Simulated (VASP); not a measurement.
# C, hyperfine tensors: which settings are enough?

C, defect, 53 atoms in the cell. R2SCAN, hyperfine tensors; PAW potentials C (PBE set). VASP 6.6.1.

Wanted: isotropic part with core within 2 %; largest dipolar value within 2 %.

POSCAR:
```
C
1.0
    0.0000000000      5.3501100000      5.3501100000
    5.3501100000      0.0000000000      5.3501100000
    5.3501100000      5.3501100000      0.0000000000
C
53
Direct
    0.2495061813      0.2493288189      0.5825135338
    0.2494871735      0.2493398554      0.9189959024
    0.2495180738      0.5824878581      0.2493434829
    0.2498860312      0.5834532181      0.5834490566
    0.2494795041      0.5824952918      0.9189704656
    0.2495055064      0.9189664101      0.2493530265
    0.2494901621      0.9189465235      0.5825132458
    0.2505317064      0.9165801620      0.9166033910
    0.5826810737      0.2493310302      0.2493722283
    0.5836017380      0.2497526986      0.5835037709
    0.5826407780      0.2493393385      0.9189981381
    0.5836396498      0.5834506024      0.2497746844
    0.5835937258      0.5834407856      0.5834811355
    0.5833428839      0.5831576280      0.9168977872
    0.5826629437      0.9189430121      0.2493725307
[... 25 lines left out ...]
    0.4997850601      0.4996245203      0.8344220666
    0.4998032220      0.8344123946      0.1664677080
    0.4997960337      0.8343853300      0.4996559015
    0.5004210262      0.8332747690      0.8333104620
    0.8330256950      0.1672137384      0.1672471245
    0.8345754591      0.1664277279      0.4996725649
    0.8329956733      0.1672209002      0.8328792582
    0.8346005773      0.4996164149      0.1664629736
    0.8345727633      0.4996137844      0.4996529843
    0.8334438051      0.5002001279      0.8333196927
    0.8330119473      0.8328300145      0.1672495234
    0.8334334915      0.8332978591      0.5002364579
    0.8334601012      0.8333129294      0.8333337291
```

## ENCUT (eV)

| ENCUT (eV) | Isotropic part with core, largest deviation against the largest value | Largest dipolar value, largest deviation against the largest value | SCF iterations |
|---|---|---|---|
| 400 | 0.33 % | 1.7 % | 22 |
| 500 | 0.035 % | 0.057 % | 21 |
| 600 | 0.017 % | 0.27 % | 21 |
| 700 | 0.018 % | 0.14 % | 21 |
| 800 (reference) | 0 % | 0 % | 21 |

## Question

The rows run from the loosest to the tightest. For each series: choose the loosest value from which every tighter one stays within half of the tolerance.

## Answer

- ENCUT (eV): 500

## All choices together

| Input | Isotropic part with core, largest deviation against the largest value | Largest dipolar value, largest deviation against the largest value | Time (s) |
|---|---|---|---|
| defaults, on a 2 × 2 × 2 mesh (naive) | 1.8 % | 0.47 % | 200 |
| chosen settings | 0.035 % | 0.057 % | 1112 |
| reference settings throughout | 0 % | 0 % | 2365 |

The chosen settings stay within the tolerance of the reference run, but the reference itself isn't shown to be converged in: k mesh, EDIFF (eV).

## The input

INCAR:
```
  ALGO = Normal
  EDIFF = 1E-7
  ENCUT = 500
  ISMEAR = 0
  ISPIN = 2
  KPAR = 4
  LASPH = T
  LCHARG = F
  LHYPERFINE = T
  LMIXTAU = T
  LORBIT = 11
  LREAL = Auto
  LWAVE = F
  MAGMOM = 0 0 0 0 0 0 0 0 0 0 0 0 0 0 0 0 0 0 0 0 0 0 0 0 0 0 0.75 0.75 0 0.75 0 0 0 0 0 0.75 0 0 0 0 0 0 0 0 0 0 0 0 0 0 0 0 0
  METAGGA = R2SCAN
  NELECT = 213.0
  NELM = 120
  NGYROMAG = 10.7084
  NUPDOWN = 3
  PREC = Accurate
  SIGMA = 0.02
```

KPOINTS:
```
Automatic mesh
0
Gamma
  3 3 3
  0 0 0
```

Commands:
```
cat potpaw_PBE.64/C/POTCAR > POTCAR
mpirun -np 4 vasp_std > vasp.out
```

The naive input happens to agree within the tolerance here, in 200 s.

The chosen input took VASP 6.6.1 1112 s on 4 cores (Intel Xeon 6975P-C (Granite Rapids)), a shared host.

## An input that fails: cutoff far too low

It runs to its end, but against the unchanged starting input it is off by 5.2 % in the isotropic part with core, 34 % in the largest dipolar value.

Changes against the starting input:
```
- ENCUT = 500
+ ENCUT = 180
```
